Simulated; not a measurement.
All numbers below come from an electronic-structure code, DFT PBE, scalar-relativistic, plane waves, PAW. Settings: cutoff 420 eV, Γ-centred meshes spaced at most about 0.3 Å⁻¹, and about 0.25 Å⁻¹ or finer for metals (2π included), Gaussian smearing. Cells run with spin keep no moment; the others have no spin polarisation.

These are static total energies at zero pressure.

**Question.** Which of these relaxed structures of B₂Ru₃ is the lowest in energy?
1. Space group P-3m1 (No. 164), trigonal, a = 2.914 Å, c = 7.541 Å. B is surrounded by 6 Ru at 2.12–2.20 Å; Ru on a site of symmetry 3m is surrounded by 3 B at 2.12 Å; Ru on a site of symmetry -3m has 6 B at 2.20 Å.
2. Space group P4/mmm (No. 123), tetragonal, a = 4.027 Å, c = 4.109 Å. Around B lie 4 Ru at 2.01–2.05 Å; Ru on a site of symmetry mmm is surrounded by 2 B at 2.05 Å; Ru on a site of symmetry 4/mmm has 4 B at 2.01 Å.
3. Space group Immm (No. 71), orthorhombic, a = 2.898 Å, b = 5.006 Å, c = 7.512 Å. B has 1 B at 1.81 Å and 6 Ru at 2.16–2.19 Å; around Ru on a site of symmetry mmm lie 4 B at 2.16 Å; Ru on a site of symmetry mm2 has 4 B at 2.19 Å.

**Answer.** 3. The next of these, cell 1, lies 105 meV/atom higher. Counting B atoms around Ru (those within 1.25 times the shortest such distance or 1.15 times the sum of covalent radii, 1.27 where that leaves under three; a slash parts the counts of unlike sites): cell 3 has Ru 4; cell 1 has Ru 3/6; cell 2 has Ru 2/4. Cell 3 holds B–B pairs (shortest 1.81 Å) (bonds between like non-metal atoms; other contacts aren't counted). All come from invented guesses. Shaken at random and relaxed again, cell 1 came back. The lowest form computed isn't among them: it has space group P6_3/mmc (No. 194), 11.0 Å³/atom and lies 124 meV/atom below the best shown.

Cells without such a test can be saddle points. Some candidate types were left out of the draw beforehand, so a known form may be missing.
